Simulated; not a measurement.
Method: DFT PBE, scalar-relativistic, plane waves, PAW. All cells share a 420 eV cutoff and Γ-centred k meshes spaced at most about 0.3 Å⁻¹ (about 0.25 or finer for metals, 2π included). No spin polarisation.

These are static total energies at zero pressure.

Question: Order these relaxed structures of SnPdS4 by energy, lowest first, with the energy over the lowest of them.
A.

```cif
data_structure
_symmetry_space_group_name_H-M 'P-6m2'
_symmetry_Int_Tables_number 187
_cell_length_a 7.0149
_cell_length_b 7.0149
_cell_length_c 4.9261
_cell_angle_alpha 90.000
_cell_angle_beta 90.000
_cell_angle_gamma 120.000
_cell_volume 209.93
loop_
_atom_site_label
_atom_site_type_symbol
_atom_site_symmetry_multiplicity
_atom_site_Wyckoff_symbol
_atom_site_fract_x
_atom_site_fract_y
_atom_site_fract_z
_atom_site_occupancy
Sn1 Sn 1 a 0.00000 0.00000 0.00000 1
Pd1 Pd 1 b 0.00000 0.00000 0.50000 1
S1 S 3 j 0.20202 0.79798 0.00000 1
S2 S 1 d 0.33333 0.66667 0.50000 1
```

B.

```cif
data_structure
_symmetry_space_group_name_H-M 'Cmmm'
_symmetry_Int_Tables_number 65
_cell_length_a 8.1693
_cell_length_b 8.2098
_cell_length_c 3.8536
_cell_angle_alpha 90.000
_cell_angle_beta 90.000
_cell_angle_gamma 90.000
_cell_volume 258.45
loop_
_atom_site_label
_atom_site_type_symbol
_atom_site_symmetry_multiplicity
_atom_site_Wyckoff_symbol
_atom_site_fract_x
_atom_site_fract_y
_atom_site_fract_z
_atom_site_occupancy
Sn1 Sn 2 a 0.00000 0.00000 0.00000 1
Pd1 Pd 2 c 0.50000 0.00000 0.50000 1
S1 S 4 j 0.50000 0.70225 0.50000 1
S2 S 4 g 0.67692 0.00000 0.00000 1
```

Answer: B (0 meV/atom), A (936 meV/atom). Forms: B Cmmm; A P-6m2. Counting S atoms around Pd and Sn (those within 1.25 times the shortest such distance or 1.15 times the sum of covalent radii; a plus sign parts nearer from farther groups; the shortest distance is added where it is long for a bond): B has Sn 6, Pd 6; A has Sn 3, Pd 6+3 from 3.5 Å. Both come from invented guesses.

Cells relaxed within their symmetry can be saddle points. Some candidate types were left out of the draw beforehand, so a known form may be missing.
